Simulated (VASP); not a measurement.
The system is TbS.

```
CELL_PARAMETERS angstrom
0.00000 3.02980 3.02980
3.02980 0.00000 3.02980
3.02980 3.02980 0.00000
ATOMIC_POSITIONS crystal
Tb 0.00000 0.00000 0.00000
S 0.25000 0.25000 0.25000
```

The cell comes from a database or a generator and needn't be the stable form of this composition.

Base run:

* Program: VASP 6.6.1
* Functional: LDA
* Potentials or basis: VASP PAW PBE potentials, release 64 (Tb, S)
* Cutoff: 520 eV
* k mesh: 5 × 5 × 5
* Occupations: gaussian, width 0.05 eV
* Spin: no spin polarisation
* Hubbard terms: Tb f U = 8 eV

Its results: band gap on the k mesh none (metal or under the smearing width); pressure 0.5 GPa.

Task: The run is repeated on the same cell with these changes: spin from no spin polarisation to collinear spin, ferromagnetic start; hubbard terms from Tb f U = 8 eV to Tb f U = 4 eV. What comes out?

Result: Band gap on the k mesh none (metal or under the smearing width); pressure -1.0 GPa; net moment 6.19 μB per cell; site moments Tb +5.94; S -0.03 μB.

Several settings changed at once, so the effect can't be laid on one alone.

Caveats: the PAW data sets were made with another functional, which shifts forces and pressure a little; U without spin polarisation on a metal has little footing (some runs); the magnetic or orbital state may not be the lowest (some runs); spin-orbit coupling is left out, which moves the levels of the heavy elements (some runs).

Not every run made on this cell is shown here.

Run times: of two timed runs behind this (LDA+U single point; inputs of 2 atoms), the shorter took 44 s of wall time and the longer 96 s, on one MPI rank of Intel Xeon Platinum 8175M (Skylake/Cascade Lake). Launch command: `mpirun -np 1 vasp_std > vasp.out`. The hosts were shared, so the times are rough.
